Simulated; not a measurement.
The system is TeRu.

```
CELL_PARAMETERS angstrom
1.89754 3.28664 0.00000
-5.69262 3.28664 0.00000
0.00000 0.00000 3.70381
ATOMIC_POSITIONS crystal
Ru 0.00000 0.00000 0.00000
Ru 0.50000 0.50000 0.00000
Te 0.50000 0.83333 0.50000
Te 0.00000 0.33333 0.50000
```

The cell comes from a database or a generator and needn't be the stable form of this composition.

The cell isn't the ideal one: another cell of the same crystal, with 4 atoms.

Base run:

| Item | Value |
| --- | --- |
| Program | unnamed code |
| Functional | LDA |
| Potentials or basis | built-in PAW |
| Cutoff | 420 eV |
| Density cutoff | 1680 eV |
| k mesh | 5 × 3 × 5 |
| Occupations | gaussian, width 0.05 eV |
| Spin | collinear spin, antiferromagnetic start |
| Starting moments | [1.0, -1.0, 0.0, 0.0] μB |
| Hubbard terms | Ru d U = 2 eV |

Its results: band gap on the k mesh none (metal or under the smearing width); pressure -20.5 GPa; net moment 0.00 μB per cell; site moments Ru +0.11, -0.11; Te -0.00, +0.00 μB; largest force 0.021 eV/Å.

The run is repeated on the same cell with these changes: functional from LDA to PBEsol. What comes out?

Band gap on the k mesh none (metal or under the smearing width); pressure -18.0 GPa; net moment 0.00 μB per cell; site moments Ru +0.47, -0.47; Te -0.01, +0.01 μB; largest force 0.054 eV/Å.

PBEsol binds less tightly than LDA, so the same cell stands under more pressure.

Caveats: the magnetic or orbital state may not be the lowest; the PAW data sets come from PBE, with cores solved anew for the run's functional, which leaves a small shift of forces and pressure; the U is typed as a test and isn't derived for this compound.

Not every run made on this cell is shown here.

Wall-clock times with 4 atoms in the input: LDA+U single point, 2.1 min; PBEsol+U single point, 2.5 min. They ran on 2 threads of Intel Xeon at 2.7 GHz. Launch command: `dft run input.yaml --threads 2 --pin off --max-ram 5632MiB --backend cpu --events-out ev --progress --plain --runs-dir out`. Each time covers all that its run computed. The hosts were shared, and the program was a development build.
